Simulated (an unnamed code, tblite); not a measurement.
# CaBrCl with GFN2-xTB from a Python script

These are simulated results from tblite 0.8.0, not measurements. The cell was built from a prototype and was relaxed with r2SCAN in plane waves (unnamed code). It may be hypothetical. It is a single sheet, repeated along a and b, with vacuum along c. All runs are without spin polarisation.

The sheet's in-plane cell has a = 4.174 Å, b = 4.174 Å (γ = 120.0°), and its outermost atoms lie 2.96 Å apart along the normal. Ca is surrounded by 3 Cl at 2.77 Å and 3 Br at 2.89 Å; Cl is surrounded by 3 Ca at 2.77 Å; Br is surrounded by 3 Ca at 2.89 Å.

tblite solves periodic systems at the zone centre alone, so the script builds a cluster of 3×3×1 conventional cells (27 atoms), which folds in a coarse mesh of k points.

The script, run.py:

```python
import json
from ase import Atoms
from ase.build import make_supercell
from ase.units import Bohr, GPa, Hartree
from tblite.interface import Calculator

atoms = Atoms(['Ca', 'Cl', 'Br'],
              cell=[[4.17355273, 0.0, 0.0], [-2.08677636, 3.61440268, 0.0], [0.0, 0.0, 30.42978078]],
              scaled_positions=[[0.0, 0.0, 0.29842397], [0.333333333, 0.666666667, 0.343014071], [0.666666667, 0.333333333, 0.245850639]],
              pbc=True)
cluster = make_supercell(atoms, [[3, 0, 0], [0, 3, 0], [0, 0, 1]])
calc = Calculator('GFN2-xTB', cluster.numbers, cluster.positions / Bohr, lattice=cluster.cell[:] / Bohr, periodic=cluster.pbc)
calc.set('temperature', 0.02 / Hartree)
calc.set('max-iter', 150)
res = calc.singlepoint()
levels = res.get('orbital-energies') * Hartree
nv = round(res.get('orbital-occupations').sum() / 2)
cells = len(cluster) // len(atoms)
out = {'energy_per_cell': res.get('energy') * Hartree / cells, 'homo': levels[nv - 1], 'lumo': levels[nv],
       'stress': (-res.get('virial') * Hartree / cluster.get_volume() / GPa).tolist(), 'charges': res.get('charges')[:len(atoms)].tolist(), 'electrons': 2 * nv / cells}
json.dump(out, open('results.json', 'w'))
for key, value in out.items():
    print(key, value)
```

Command: `python run.py`.

What it printed:

```
------------------------------------------------------------
  cycle        total energy    energy error   density error
------------------------------------------------------------
      1     -80.64825827666  -8.0672074E+01   5.5882473E-01
      2     -83.12932040831  -2.4810621E+00   8.0346449E-01
      3     -82.82034376598   3.0897664E-01   8.5869066E-01
      4     -84.02008181098  -1.1997380E+00   2.6308755E-01
      5     -83.28929653287   7.3078528E-01   5.7760983E-01
      6     -83.76099368969  -4.7169716E-01   3.2234679E-01
      7     -84.01480728058  -2.5381359E-01   7.0475751E-02
      8     -84.02646220853  -1.1654928E-02   3.1876005E-02
      9     -84.02794215511  -1.4799466E-03   1.4729176E-02
     10     -84.02851210963  -5.6995452E-04   1.6718384E-03
     11     -84.02850603475   6.0748765E-06   2.0425179E-03
     12     -84.02850739015  -1.3553996E-06   1.8155064E-03
     13     -84.02851458676  -7.1966113E-06   7.0176453E-04
     14     -84.02851557631  -9.8954531E-07   2.0631198E-04
     15     -84.02851413671   1.4395966E-06   7.5655552E-04
     16     -84.02851561824  -1.4815297E-06   6.0623196E-05
     17     -84.02851562322  -4.9806914E-09   4.9649787E-05
     18     -84.02851562681  -3.5921772E-09   2.9088698E-05
     19     -84.02851562303   3.7881875E-09   4.8092207E-05
     20     -84.02851562340  -3.7142911E-10   4.6611344E-05
     21     -84.02851562638  -2.9838674E-09   3.1746867E-05
     22     -84.02851562781  -1.4312889E-09   2.0631523E-05
     23     -84.02851562876  -9.5143093E-10   1.9773473E-06
------------------------------------------------------------

energy_per_cell -254.05915286987525
homo -12.734290267545365
lumo -6.588963350561775
stress [[-0.29933420314045, -2.056938533368807e-05, -3.131362952336956e-08], [-2.0569385333689492e-05, -0.29935762651088266, -1.7981855814238313e-07], [-3.131362952057509e-08, -1.798185581485339e-07, -0.4910686381433642]]
charges [0.6595294686831776, -0.37307995822008655, -0.2864527241787187]
electrons 16.0
```

The cycle table is in hartree for the whole cluster, and the lines after it are in eV (the energy for one cell). The printed stress is in GPa and positive in compression, and the pressure is its mean diagonal, here averaged over the vacuum too.

GFN2-xTB gives a gap of 6.15 eV. On the same cell, plane-wave PBE (unnamed code, 12×12×1 k points and the special points) gives a gap of 5.21 eV and r2SCAN a gap of 5.77 eV; on shared hosts these took about 13 and 37 core-seconds on the 3-atom cell. Semilocal gaps usually lie below measured ones. xTB was fitted to molecules, so gaps, charges and pressures of solids can be far off, and the gap also depends on the size of the cluster.

xTB was fitted mostly to molecules, and a small cluster samples few k points, so gaps, pressures and kinks along a curve can be far from a solid's.

The runs are scalar-relativistic, without spin-orbit coupling.
